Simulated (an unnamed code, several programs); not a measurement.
SnSe in the zincblende structure, relaxed with r2SCAN in the unnamed code (plane waves, PAW): the symmetry is F-43m (No. 216, cubic); a = 6.728 Å in the conventional setting, 38.07 Å³ an atom. Sn has 4 Se at 2.91 Å; Se has 4 Sn at 2.91 Å. The cell was then scaled with its shape and fractional coordinates held. (Calculated; spin-unpolarised; the phase may be known or hypothetical.)

```csv
V (Å³/atom),E (meV/atom)
35.784,15.52
38.068,0.00
39.210,3.48
40.352,13.21
```

Question: Pass a cubic E = c₀ + c₁u + c₂u² + c₃u³, with u = V − 38.354 Å³, through these points.

Answer: c₀ = 0.23, c₁ = +1.588, c₂ = 2.664, c₃ = -0.1044 (meV and Å³).

Question: Where is the minimum, and what bulk modulus follows?

Answer: dE/du = 0 at u = -0.293, so V₀ = 38.06 Å³. B = V₀ d²E/dV² = 38.06 × (2c₂ + 6c₃u) = 38.06 × 5.512 = 210 meV/Å³, and 1 meV/Å³ is 0.16022 GPa: 34 GPa. A third-order Birch-Murnaghan fit to all five points gives 38.07 Å³ and 33 GPa.

Question: Predict the energy and the pressure at the withheld volume, 36.926 Å³.

Answer: With u = -1.428: E ≈ 3.70 meV and P = −dE/dV ≈ +1.07 GPa. The run gives 3.74 meV and, from its stress, +1.08 GPa.

Cost: 5 of the runs behind this (r2SCAN single point; inputs of 2 atoms) took 2.8 to 3 s of wall time each (median 2.9 s), on 2 threads of Arm Neoverse V2. Launch command: `dft run input.yaml --threads 2 --pin off --max-ram 2764MiB --backend cpu --events-out ev --progress --plain --runs-dir out`. The hosts were shared with other jobs. The unnamed code was a development build.
